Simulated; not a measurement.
Ca2CdAs2: input and output

input.yaml

```yaml
crystal:
  lattice:
    - [4.349983, 0.0, 0.0]
    - [2.174991, -8.269654, 0.0]
    - [0.0, 0.0, -7.424784]
  atoms:
    - { symbol: Ca, position: [0.29708, 0.40584, 0.39476] }
    - { symbol: Ca, position: [0.70292, 0.59416, 0.89476] }
    - { symbol: Ca, position: [0.46603, 0.06794, 0.73448] }
    - { symbol: Ca, position: [0.53397, 0.93206, 0.23448] }
    - { symbol: Cd, position: [0.09575, 0.8085, 0.57788] }
    - { symbol: Cd, position: [0.90425, 0.1915, 0.07788] }
    - { symbol: As, position: [0.06294, 0.87412, 0.94128] }
    - { symbol: As, position: [0.93706, 0.12588, 0.44128] }
    - { symbol: As, position: [0.32509, 0.34982, 0.98596] }
    - { symbol: As, position: [0.67491, 0.65018, 0.48596] }
  symmetry: { tolerance: 0.0003 }
kpoints:
  mp_grid: { grid: [3, 3, 2], shift: [0, 0, 0] }
magnetization:
  spin_polarized: false
scf:
  occupations: { method: methfessel_paxton, width: 0.071 }
hamiltonian:
  pseudopotentials: { kind: paw }
  xc: { exchange: pbesol, correlation: pbesol, exx: { coeff: 0.228 } }
basis:
  ecutwfc: 420
  fft_grid_basis: typed
output:
  forces: true
  stress: true
  eigenvalues: true
  bader: true
  populations: true
  elf: true
  write_potential: true
  volumetric_format: npy
  dos:
    e_range: [-12, 8]
    de: 0.05
    projected: { site_lists: { As: [As], Ca: [Ca], Cd: [Cd] } }
    method: { smearing: { sigma: 0.1, scheme: gaussian } }
  write_density: true
```

Run as

```sh
dft run input.yaml --threads 2 --pin off --max-ram 5120MiB --backend cpu --events-out ev --progress --plain --runs-dir out
```

Output (shortened):

```
SCF iter   1: F=—  Δρ=3.72e-3  dr2=3.97e-2  reapply=1
SCF iter   2: F=—  S|Δr|=    0.00e0  Δρ=1.20e-3  dr2=4.16e-3  defer=9
SCF iter   3: F=—  S|Δr|=    0.00e0  Δρ=5.15e-4  dr2=1.84e-3  defer=6
SCF iter   4: F=—  S|Δr|=    0.00e0  Δρ=2.91e-4  dr2=4.18e-4  defer=6
SCF iter   5: F=—  S|Δr|=    0.00e0  Δρ=1.53e-4  dr2=6.17e-5  defer=2
SCF iter   6: F=-42804.1762 eV  S|Δr|=    0.00e0  Δρ=4.67e-5  dr2=4.51e-6  defer=1
SCF iter   1: F=—  Δρ=5.29e-3  dr2=1.13e-1
SCF iter   2: F=—  S|Δr|=    0.00e0  Δρ=2.25e-3  dr2=1.24e-2
SCF iter   3: F=—  S|Δr|=    0.00e0  Δρ=1.52e-3  dr2=4.92e-3
SCF iter   4: F=—  S|Δr|=    0.00e0  Δρ=6.49e-4  dr2=7.72e-4
…
SCF iter   7: F=—  S|Δr|=    0.00e0  Δρ=2.18e-6  dr2=3.75e-8 (applied; sched 1.29e-12)
SCF iter   8: F=—  S|Δr|=    0.00e0  Δρ=1.70e-7  dr2=6.88e-9 (applied; sched 1.29e-12)
SCF iter   9: F=—  S|Δr|=    0.00e0  Δρ=5.33e-7  dr2=2.67e-9 (applied; sched 1.00e-12)
SCF iter  10: F=-42923.5540 eV  S|Δr|=    0.00e0  Δρ=3.96e-8  dr2=7.10e-10 (applied; sched 1.00e-12)
hybrid outer 2: dexx = +1.083e-4 eV, tail = 7.09e-7 eV, Δε = 9.93e-3 eV (about 3.71e-4 eV left of the loop's levels), ΔF = 6.94e-3 eV/Å (tail 2.66e-3)
SCF iter   1: F=—  Δρ=3.30e-6  dr2=7.76e-8
SCF iter   2: F=—  S|Δr|=    0.00e0  Δρ=7.25e-7  dr2=1.99e-8
SCF iter   3: F=—  S|Δr|=    0.00e0  Δρ=8.61e-7  dr2=6.43e-9 (applied; sched 1.69e-12)  defer=2
SCF iter   4: F=-42923.5540 eV  S|Δr|=    0.00e0  Δρ=1.06e-7  dr2=7.05e-10 (applied; sched 1.69e-12)
hybrid outer 3: dexx = +8.004e-8 eV, tail = 1.88e-9 eV, Δε = 2.85e-4 eV (about 2.01e-5 eV left of the loop's levels), ΔF = 6.85e-4 eV/Å (tail 3.13e-4)
Free energy (F): -42923.5540 eV
Frozen-core exchange: fock
Harris-Foulkes:  -42923.5540 eV  (|F-HF|=0.00e0)
Internal energy: -42923.5540 eV  (E = F + TS)
E sigma→0 (E₀):  -42923.5540 eV
Fermi energy:    8.4992 eV
--- Forces (eV/Å), atoms counted from 1 ---
  atom   1  Ca     0.0000     0.0061     0.1062
  atom   2  Ca     0.0000    -0.0061     0.1062
  atom   3  Ca     0.0000     0.0227    -0.0898
  atom   4  Ca     0.0000    -0.0227    -0.0898
  atom   5  Cd     0.0000    -0.1676    -0.0444
  atom   6  Cd     0.0000     0.1676    -0.0444
  atom   7  As     0.0000     0.0184    -0.1408
  atom   8  As     0.0000    -0.0184    -0.1408
  atom   9  As     0.0000    -0.3858     0.1688
  atom  10  As     0.0000     0.3858     0.1688
--- Stress (GPa, compression-positive) ---
       -2.2932       0.0000       0.0000
        0.0000      -2.9345       0.0000
        0.0000       0.0000      -3.1203
  P = ⅓ Tr σ = -2.7827 GPa (-27.827 kbar)
```

Origin: a known structure type with other elements, at an estimated volume, so it need not be a known compound. Caveats: the exchange threshold is loose for a stress; the SCF threshold is loose for a stress; hybrid functional on a coarse k mesh.

Run time: the run behind this (10 atoms in its input) took 8.2 min (wall time) on 2 threads (processor not recorded). The program was a development build.
